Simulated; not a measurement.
Level of theory: DFT PBE, scalar-relativistic, plane waves, PAW. Settings: cutoff 420 eV, Γ-centred meshes spaced at most about 0.3 Å⁻¹, and about 0.25 Å⁻¹ or finer for metals (2π included), Gaussian smearing. No spin polarisation.

Each guess is relaxed in cell and atoms at zero pressure, on a coarse mesh first where it starts far from rest and then on a converged one. The steps can't lower the symmetry of the start, but it can rise. Energies are static (0 K, no zero-point motion).

Two unrelaxed guesses for Nb2Sn2S:

A.

Space group P6/mmm (No. 191). a = 4.523 Å, b = 4.523 Å, c = 7.093 Å, α = 90.00°, β = 90.00°, γ = 120.00°
```tsv
atom	site	symmetry	x	y	z
Nb	2c	-6m2	0.3333	0.6667	0.0000
Sn	2e	6mm	0.0000	0.0000	0.3172
S	1a	6/mmm	0.0000	0.0000	0.0000
```

B.

Space group Fmmm (No. 69). a = 6.338 Å, b = 6.354 Å, c = 11.752 Å, α = 90.00°, β = 90.00°, γ = 90.00°
```
atom  site  symmetry       x       y       z
  Nb    8f       222  0.7500  0.7500  0.2500
  Sn    8i       mm2  0.5000  0.0000  0.1105
   S    4a       mmm  0.0000  0.0000  0.0000
```

Question: Where do they end, and which end is lower?

Answer: B ends lower, by 204 meV/atom. A: P6/mmm at 25.1 Å³/atom → P6/mmm at 30.0 Å³/atom; B: Fmmm at 23.7 Å³/atom → I4/mmm at 22.3 Å³/atom. Counting Nb or Sn atoms around S (for each partner element, those within 1.25 times its shortest distance or 1.15 times the sum of covalent radii, where it is the nearest in units of that sum or under 1.3; the shortest distance is added where it exceeds 1.18 times the sum of covalent radii), the end of A has S 8 and the end of B has S 8 from 3.1 Å. End of A. Conventional cell: a = 4.508 Å, c = 8.534 Å. Nb has 3 Nb at 2.60 Å and 3 S at 2.60 Å; around Sn lie 1 S at 2.59 Å, 1 Sn at 3.36 Å and 6 Nb at 3.67 Å; S has 2 Sn at 2.59 Å and 6 Nb at 2.60 Å. End of B. Conventional cell: a = 3.712 Å, c = 16.149 Å. Nb is surrounded by 4 Nb at 2.62 Å and 4 Sn at 3.09 Å; around Sn lie 4 S at 3.06 Å, 4 Nb at 3.09 Å, 1 Sn at 3.14 Å and 4 Sn at 3.71 Å; S has 8 Sn at 3.06 Å.

Ends held by symmetry can be saddle points. Neither end is the lowest form computed: that has space group P-3m1 (No. 164) and lies 0.72 eV/atom below the better end. Even the lowest of the cells shown lies +0.47 eV/atom against the elements. Some types were kept out of the candidates beforehand, so the set may lack a known form.
